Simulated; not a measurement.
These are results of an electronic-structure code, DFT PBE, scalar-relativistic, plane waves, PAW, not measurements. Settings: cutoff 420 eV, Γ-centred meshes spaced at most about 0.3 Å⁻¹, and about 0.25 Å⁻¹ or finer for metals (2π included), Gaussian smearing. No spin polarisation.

All energies are static (0 K, no zero-point motion).

Compare these two cells of BeSi, each relaxed at this level.

A.

Space group Fm-3m (No. 225). a = 4.694 Å, b = 4.694 Å, c = 4.694 Å, α = 90.00°, β = 90.00°, γ = 90.00°
```json
{"atom": "Be", "site": "4a", "symmetry": "m-3m", "x": "0.0000", "y": "0.0000", "z": "0.0000"}
{"atom": "Si", "site": "4b", "symmetry": "m-3m", "x": "0.5000", "y": "0.0000", "z": "0.0000"}
```

B.

Space group P6/mmm (No. 191). a = 2.483 Å, b = 2.483 Å, c = 4.874 Å, α = 90.00°, β = 90.00°, γ = 120.00°
```tsv
atom	site	symmetry	x	y	z
Be	1b	6/mmm	0.0000	0.0000	0.5000
Si	1a	6/mmm	0.0000	0.0000	0.0000
```

**Question.** Which would you expect to be lower, and how large is the difference?

**Answer.** A is lower, by 112 meV/atom. A has the rock salt type, space group Fm-3m (No. 225), 12.9 Å³/atom and no gap on its mesh; B has space group P6/mmm (No. 191), 13.0 Å³/atom and no gap. Counting Si atoms around Be (those within 1.25 times the shortest such distance or 1.15 times the sum of covalent radii), A has Be 6 and B has Be 2. B holds Si–Si nets (shortest 2.48 Å); in A the shortest Si–Si distance is 3.32 Å. Even the lower one lies +0.58 eV/atom against the reference forms of the elements (uncorrected), so neither is stable at this level. In A, Be has 6 Si at 2.35 Å; around Si lie 6 Be at 2.35 Å. In B, Be has 2 Si at 2.44 Å and 6 Be at 2.48 Å; around Si lie 2 Be at 2.44 Å and 6 Si at 2.48 Å. Both come from invented guesses. The lowest form computed isn't among them: it has the CuPt (L1_1) type, space group R-3m (No. 166), 11.8 Å³/atom and lies 211 meV/atom below the best shown.

Cells relaxed within their symmetry can be saddle points. Some structure types and database cells were kept out of the candidates from the start, so a known form may be missing.
